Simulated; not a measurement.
# GdBi, relaxed from a wurtzite start to space group P6_3/mmc (read at 0.02 Å)

Method: PBE+U (U_eff = 6 eV on Gd 4f), scalar-relativistic; collinear spin; PAW, 420 eV, Γ-centred 6×6×6 mesh, 0.05 eV Gaussian smearing. The datasets are the program's generated set soft_2.

```
Gd Bi
1.0
     5.44263    0.00000    0.00000
    -2.72132    4.71346    0.00000
     0.00000    0.00000    6.32386
Gd Bi
2 2
Direct
  0.66667 0.33333 0.06260
  0.33333 0.66667 0.56260
  0.66667 0.33333 0.56260
  0.33333 0.66667 0.06260
```

This is a trial structure: such lanthanide and actinide compounds mostly take the rock-salt structure.

The geometry is fixed. Moments are started on Gd in several ways. Signs follow the order of those atoms. q is the propagation vector of an order in a doubled cell, in units of this cell's reciprocal vectors; doubled cells take an equivalent mesh or are counted from a ferromagnetic run in the same cell, unless said otherwise. Energies count from the first row, the state in which the cell was relaxed.

The starts:
- ferromagnetic
- no spin polarisation
- antiferromagnetic in the cell, signs +-
- antiparallel, q = (0, 0, 1/2), signs ++--
- antiparallel, q = (0, 1/2, 0), signs ++--
- antiparallel, q = (0, 1/2, 1/2), signs ++--

Problem. Which start ends lowest?

Solution. Lowest: antiparallel, q = (0, 1/2, 1/2), signs ++--, though «antiparallel, q = (0, 1/2, 0), signs ++--» lies within 1.5 meV/atom, too near to part.

```json
{"start": "ferromagnetic", "largest typed moment (μB)": "7.78*", "ΔE (meV/atom)": "0.0", "gap on the mesh (eV)": "metal", "P (GPa)": "0.0", "final spin moments (μB)": "Gd 7.07; Bi -0.07"}
{"start": "no spin polarisation", "largest typed moment (μB)": "0.00", "ΔE (meV/atom)": "5060.3", "gap on the mesh (eV)": "metal", "P (GPa)": "2.3", "final spin moments (μB)": "none"}
{"start": "antiferromagnetic in the cell, signs +-", "largest typed moment (μB)": "7.00*", "ΔE (meV/atom)": "-3.2", "gap on the mesh (eV)": "metal", "P (GPa)": "0.0", "final spin moments (μB)": "Gd 7.10, -7.10"}
{"start": "antiparallel, q = (0, 0, 1/2), signs ++--", "largest typed moment (μB)": "7.00*", "ΔE (meV/atom)": "-3.9", "gap on the mesh (eV)": "metal", "P (GPa)": "0.0", "final spin moments (μB)": "Gd 7.10, -7.10"}
{"start": "antiparallel, q = (0, 1/2, 0), signs ++--", "largest typed moment (μB)": "7.00*", "ΔE (meV/atom)": "-5.5", "gap on the mesh (eV)": "metal", "P (GPa)": "0.0", "final spin moments (μB)": "Gd 7.11, -7.11"}
{"start": "antiparallel, q = (0, 1/2, 1/2), signs ++--", "largest typed moment (μB)": "7.00*", "ΔE (meV/atom)": "-7.0", "gap on the mesh (eV)": "metal", "P (GPa)": "0.0", "final spin moments (μB)": "Gd 7.13, -7.13"}
```

A star marks runs that didn't start from the typed moments alone: they went on from the state of an earlier run.

The program noted a lower state or an instability beside: antiferromagnetic in the cell, signs +-; antiparallel, q = (0, 0, 1/2), signs ++--. The lower rows of the table may be what it saw.

The row without spin polarisation prices the pairing of the open shell's electrons, in one of several fillings that the shell can take under U, not a magnetic ordering energy.

Only orders that fit these small cells were tried, so the real crystal's order may be another.

Hund's first rule gives Gd³⁺ with 7 f electrons 7 unpaired spins, a spin moment of 7 μB; the run has 7.13 μB on Gd (atomic spheres) and 7.02 f electrons on orthogonalised orbitals. The moment is close to the ion's, so in this run the shell is localised and nearly fully polarised.

Spin–orbit coupling is left out. Site moments are of spin, integrated over atomic spheres.

Wall-clock times, where recorded: PBE+U single point (6 runs, 4 to 8 atoms), 13 to 81 s each; PBE+U fixed-volume relaxation (4 atoms), 40 s. They ran on 2 threads of Arm Neoverse V2. Launch command: `dft run input.yaml --threads 2 --pin off --max-ram 2662MiB --backend cpu --events-out ev --progress --plain --runs-dir out`. This isn't a like-for-like benchmark. The hosts were shared, and the program was a development build.
